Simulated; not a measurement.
**6 guesses for Cs2Ge3 and where they end**

The calculation used DFT PBE, scalar-relativistic, plane waves, PAW. All cells share a 420 eV cutoff and Γ-centred k meshes spaced at most about 0.3 Å⁻¹ (about 0.25 or finer for metals, 2π included). No spin polarisation in the final relaxations.

Each guess was relaxed in cell and atoms at zero pressure, within the symmetry of its start. Temperature and zero-point effects are left out. Coordination counts Ge atoms around Cs (those within 1.25 times the shortest such distance or 1.15 times the sum of covalent radii; a plus sign parts nearer from farther groups; the shortest distance is added where it is long for a bond; a slash parts the counts of unlike sites).

```
guess    made from  start group  V start (Å³/atom)  end group  V end (Å³/atom)  coordination at the end  gap on mesh (eV)  E over the lowest end (meV/atom)
    1  Cu3Te2 type         P4mm               29.5       P4mm             43.6               Cs 4+1/4+4                 0                                 7
    2  Ba2Bi3 type         Immm               38.6       Immm             39.1                    Cs 10                 0                                 0
    3  random cell        Pm-3m               68.0      Pm-3m             46.5       Cs 6/12 from 4.3 Å                 0                              1265
    4  Sb2Te3 type         R-3m               31.0       R-3m             36.5                   Cs 6+3                 0                               209
    5  random cell        P-6m2               23.4          ?                ?                        ?                 ?                                 ?
    6  Co3Ge2 type        P-6m2               29.6      P-6m2             45.4                 Cs 2+6/9                 0                               302
```

Guess 5 as it starts:

```
Cs Ge
1.0
     4.14174    0.00000    0.00000
    -2.07087    3.58686    0.00000
     0.00000    0.00000    7.87691
Cs Ge
2 3
Cartesian
  0.0000 2.3912 0.0000
  0.0000 2.3912 3.9385
  0.0000 0.0000 1.9842
  0.0000 0.0000 5.8927
  2.0709 1.1956 0.0000
```

Q: Predict the end of this guess and its energy over the lowest end.

A: It ends in space group P-6m2 (No. 187), with a = 5.685 Å, c = 7.942 Å, 44.5 Å³/atom and no gap. It lies 0.37 eV/atom over the lowest end, above guess 6 and below guess 3. Counting Ge atoms around Cs, this end has Cs 9/6+6 from 4.3 Å and the lowest (guess 2) has Cs 10. This end and the lowest (guess 2) both hold Ge–Ge pairs.

```
Cs Ge
1.0
     5.68506    0.00000    0.00000
    -2.84253    4.92341    0.00000
     0.00000    0.00000    7.94206
Cs Ge
2 3
Direct
  0.33333 0.66667 0.00000
  0.33333 0.66667 0.50000
  0.00000 0.00000 0.15102
  0.00000 0.00000 0.84898
  0.66667 0.33333 0.00000
```

Formation energies are uncorrected and refer to the elements' standard structures at the same level.

Q: Is the lowest end bound against the elements?

A: Too close to call: its formation energy is −0.02 eV/atom. The formation energy is too near zero to say whether this cell lies below the elements.

For metals, differences of a few meV/atom aren't resolved. The zero gap of P4mm, P-6m2 at 45.4 Å³/atom, P-6m2 at 44.5 Å³/atom may come from the functional, which often closes small gaps, or the cell may be a true semimetal. A magnetic state wasn't ruled out in cells without spin, among them Pm-3m. Cells relaxed within their symmetry can be saddle points. A lower structure may well exist outside this small set. Some candidate types were left out of the draw beforehand, so a known form may be missing.

Run times: 6 of the runs behind this (PBE cell relaxation; inputs of 5 atoms) took 46 s to 19 min of wall time each (median 3.4 min), on one thread of Intel Xeon Platinum 8488C (Sapphire Rapids). Launch command: `dft run input.yaml --threads 1 --pin off --max-ram 2560MiB --backend cpu --events-out ev --progress --plain --runs-dir out`. The hosts were shared with other jobs. The program was a development build.
